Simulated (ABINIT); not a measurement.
CrN in ABINIT: the effect of Hubbard term

The system is CrN.

```
Cr N
1.0
     2.60648    0.00000    0.00000
     0.00000    2.60648    0.00000
     0.00000    0.00000    2.60648
Cr N
1 1
Direct
  0.00000 0.00000 0.00000
  0.50000 0.50000 0.50000
```

The cell comes from a database or a generator and needn't be the stable form of this composition.

Alike in all runs:

* Program: ABINIT 10.8.3 (patched build)
* Task: single point
* Functional: PBEsol
* Potentials or basis: JTH PAW PBE v2.0
* Cutoff: 707 eV
* k mesh: 10 × 10 × 10
* Occupations: fermi-dirac, width 0.05 eV
* Spin: collinear spin, ferromagnetic start
* Starting moments: [3.0, 0.0] μB
* Double counting (usepawu): 1
* Fine-grid cutoff: 1306.15 eV

```tsv
Hubbard term	pressure (GPa)	moment (μB)
Cr d U = 0 eV	-36.7	1.08
Cr d U = 2 eV	-32.5	1.19
Cr d U = 6 eV	?	?
Cr d U = 8 eV	18.8	3.02
```

**Question.** What does the run with Hubbard term Cr d U = 6 eV give?

**Answer.** Pressure 14.6 GPa; moment 3.01 μB.

Worked out: A straight line through the other rows of the pressure, of slope 7.31 GPa per eV, gives 2.7 GPa, against the run's 14.6. A straight line through the other rows of the moment, of slope 0.257 μB per eV, gives 2.45 μB, against the run's 3.01.

Caveats: the PAW data sets were made with another functional, which shifts forces and pressure a little; a cell with one magnetic atom can't hold antiferromagnetic order, which such compounds often take; the pressure on the cell as given is tens of GPa (some runs).

Cost: 4 timed runs behind this (PBEsol+U single point; inputs of 2 atoms) took 57 to 74 s of wall time each, on one thread of Arm Neoverse V2. Launch command: `abinit run.abi > log 2>&1`. The hosts were shared, so the times are rough.
